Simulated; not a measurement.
EuSe in the WC-type structure

Method: PBE, scalar-relativistic; collinear spin; PAW, 420 eV, 10×10×8 k-mesh, Gaussian smearing of 0.05 eV. The datasets are the program's generated set soft_2.

```yaml
crystal:
  lattice:
    - [4.18098, 0.00000, 0.00000]
    - [-2.09049, 3.62083, 0.00000]
    - [0.00000, 0.00000, 3.86082]
  atoms:
    - { symbol: Eu, position: [0.00000, 0.00000, 0.00000] }
    - { symbol: Se, position: [0.66667, 0.33333, 0.50000] }
```

The start was a prototype's sites filled with these elements. The Crystallography Open Database lists the compound in space group Fm-3m (rock salt), so this is a trial structure.

Magnetic state: ferromagnetic, site spin moments Eu 6.82; Se -0.07 μB.

The run above is the reference. The same cell was run again with other input settings; several of them aren't fit for production, so the rows show the settings' effect and aren't properties of the material.

```tsv
keys changed	outcome	ΔE (meV/atom)	P (GPa)	gap on the mesh (eV)	cell moment (μB)	largest force component (eV/Å)	SCF iterations	rough core-seconds	new warnings
none (reference)	converged	0.0	0.0	metal	7.00	0.000	–	–	–
basis.ecutrho_ratio: 4 → 12; scf.mixing.preconditioner: "kerker_dos"	converged	0.0	0.0	metal	7.00	0.000	14	50	–
scf.convergence.dr2_threshold: 0.0001	converged	0.0	0.0	metal	7.00	0.000	11	50	force scf threshold loose; published levels not confirmed; stress scf threshold loose
```

These changes also left energy (to 0.1 meV/atom), pressure, gap, moment and forces as in the reference: basis.ecutrho_ratio: 4 → 12; accuracy: "high"; scf.lower_state_search: "off" | basis.xc_grid: 2; scf.initial_density.chi_scale: 0.0; scf.lower_state_search: "light".

ΔE is the energy with the smearing extrapolated to zero. It is left out where the change alters the Hamiltonian or the spin treatment. The varied runs start from atomic densities (corrected by the program's trained start where that serves), with the default search for lower states unless a row changes it, while the reference went on from a saved state, so a magnet may end in another state whatever the setting.

Problem. What happens with these changes: hamiltonian.xc: "pbe" → "pbesol"; scf.mixing.algorithm: "broyden"; scf.mixing.beta: 0.1; scf.convergence.dr2_threshold: 1e-09?

Solution. outcome converged, P (GPa) -2.7, gap on the mesh (eV) metal, cell moment (μB) 7.00, largest force component (eV/Å) 0.000, SCF iterations 37, rough core-seconds 80, new warnings stress scf threshold loose.

3 further runs (cut off, refused for memory, with changed atoms or starts, or in doubt) are left out.

Of the reference: Without a U or exact exchange the f states pile up at the Fermi level, so the metal found here may be the functional's error. These numbers lack spin–orbit coupling. The run wasn't fully tested for a lower electronic state. Site moments are of spin, integrated over atomic spheres. The moments were started parallel, and the real magnetic order may be another.

Hardware used for the timed runs behind this: 2 threads of Arm Neoverse V1. The hosts were shared with other jobs. The program was a development build.
